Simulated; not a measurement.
The calculation used DFT PBE, scalar-relativistic, plane waves, PAW. Settings: cutoff 420 eV, Γ-centred meshes spaced at most about 0.3 Å⁻¹, and about 0.25 Å⁻¹ or finer for metals (2π included), Gaussian smearing. No spin polarisation.

Temperature and zero-point effects are left out.

Two forms of Hf₂ZrS₆ were relaxed alike.

A.

Space group Fm-3m (No. 225). a = 8.907 Å, b = 8.907 Å, c = 8.907 Å, α = 90.00°, β = 90.00°, γ = 90.00°
```csv
atom,site,symmetry,x,y,z
Zr,4a,m-3m,0.0000,0.0000,0.0000
Hf,8c,-43m,0.2500,0.2500,0.7500
S,24e,4m.m,0.7275,0.0000,0.0000
```

B.

Space group R-3:H (No. 148). a = 6.344 Å, b = 6.344 Å, c = 20.474 Å, α = 90.00°, β = 90.00°, γ = 120.00°
| atom | site | symmetry | x | y | z |
| --- | --- | --- | --- | --- | --- |
| Zr | 3b | -3. | 0.3333 | 0.6667 | 0.1667 |
| Hf | 6c | 3. | 0.0000 | 0.0000 | 0.1667 |
| S | 18f | 1 | 0.6690 | 0.0023 | 0.2373 |

Problem. Which is lower in energy, and by how much?

Solution. B is lower, by 1.35 eV/atom. A has space group Fm-3m (No. 225), 19.6 Å³/atom and no gap on its mesh; B has Zr and Hf ordered on cadmium iodide sites, space group R-3 (No. 148), 26.4 Å³/atom and a gap of 1.20 eV. Counting S atoms around Hf and Zr (those within 1.25 times the shortest such distance or 1.15 times the sum of covalent radii, 1.27 where that leaves under three), A has Hf 12, Zr 6 and B has Hf 6, Zr 6. In A, around Zr lie 6 S at 2.43 Å; around Hf lie 12 S at 3.16 Å; around S lie 1 Zr at 2.43 Å, 4 S at 2.87 Å and 4 Hf at 3.16 Å. In B, around Zr lie 6 S at 2.57 Å and 6 Hf at 3.66 Å; Hf is surrounded by 6 S at 2.56 Å, 3 Zr at 3.66 Å and 3 Hf at 3.66 Å; around S lie 2 Hf at 2.56 Å and 1 Zr at 2.57 Å. Both come from invented guesses. Shaken at random and relaxed again, B came back.

No dispersion correction is applied, so the spacing and binding between layers, chains or molecules are poorly described (R-3), and this can change margins and order among such cells. These runs have no spin–orbit coupling, which can matter for Hf. Kohn–Sham gaps at this level usually fall short of measured ones. The zero gap of Fm-3m may come from the functional, which often closes small gaps. Cells without such a test can be saddle points.
